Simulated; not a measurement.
The calculation used DFT PBE, scalar-relativistic, plane waves, PAW. Several structures of Bi5O2 were relaxed, and the powder pattern of one of them was computed from 10° to 70° in 2θ (λ = 1.5406 Å; lines under 1 % are left out).

Cu Kα1 powder pattern (kinematic, no thermal factors).
2θ (°) (relative intensity): 11.10 (3), 16.69 (7), 22.31 (2), 27.99 (100), 28.86 (25), 29.55 (16), 29.67 (45), 29.95 (83), 30.08 (46), 30.95 (32), 31.64 (4), 31.72 (20), 32.29 (5), 33.28 (45), 33.74 (4), 34.36 (49), 34.47 (19), 35.30 (9), 36.39 (72), 37.72 (20), 37.98 (9), 39.58 (2), 40.13 (2), 41.66 (7), 43.15 (4), 44.37 (3), 45.53 (5), 46.06 (16), 46.55 (23), 47.76 (24), 49.02 (2), 50.85 (3), 51.14 (4), 51.78 (5), 51.90 (5), 52.09 (24), 52.73 (2), 53.09 (24), 53.29 (35), 54.03 (14), 55.04 (9), 55.31 (3), 55.98 (11), 56.65 (1), 57.85 (10), 59.31 (10), 59.36 (14), 59.46 (1), 59.78 (3), 60.17 (25), 60.65 (6), 60.67 (8), 60.86 (2), 61.10 (12), 61.34 (13), 61.43 (12), 62.18 (1), 62.24 (1), 62.54 (1), 62.63 (2), 63.52 (1), 63.57 (3), 63.97 (6), 64.26 (1), 64.29 (1), 64.50 (3), 65.01 (5), 66.09 (6), 66.26 (4), 67.20 (4), 67.57 (7), 68.33 (6), 68.84 (17), 69.13 (2), 69.89 (2)

Question: Which structure gives it?
A.

```
Bi O
1.0
    -1.75646    1.75646   13.62725
     1.75646   -1.75646   13.62725
     1.75646    1.75646  -13.62725
Bi O
5 2
Direct
  0.59427 0.59427 0.00000
  0.80413 0.80413 0.00000
  0.40573 0.40573 0.00000
  0.19587 0.19587 0.00000
  0.00000 0.00000 0.00000
  0.71964 0.71964 0.00000
  0.28036 0.28036 0.00000
```

B.

```
Bi O
1.0
     3.11478   -1.75424    0.00000
     3.11478    1.75424    0.00000
    -1.16117    0.00000   15.92622
Bi O
5 2
Direct
  0.00000 0.00000 0.00000
  0.81995 0.81995 0.21707
  0.18005 0.18005 0.78293
  0.38646 0.38646 0.39393
  0.61354 0.61354 0.60607
  0.65531 0.65531 0.91860
  0.34469 0.34469 0.08141
```

C.

```
Bi O
1.0
    -3.94339    3.94339    2.83671
     3.94339   -3.94339    2.83671
     3.94339    3.94339   -2.83671
Bi O
5 2
Cartesian
  1.6605 4.8572 0.0000
  2.2828 -0.9138 2.8367
  0.9138 2.2828 2.8367
  3.0296 1.6605 0.0000
  0.0000 0.0000 0.0000
  3.9434 0.0000 1.4184
  0.0000 3.9434 1.4184
```

Answer: B. Its strongest line, at 2θ = 27.99°, has d = λ/(2 sin θ) = 3.185 Å and is the (0 0 5) reflection of the conventional C2/m cell with a = 6.230 Å, b = 3.508 Å, c = 15.968 Å, β = 94.2°. The others have their strongest lines at 30.2° (A); 29.8° (C).

The cells needn't be stable.
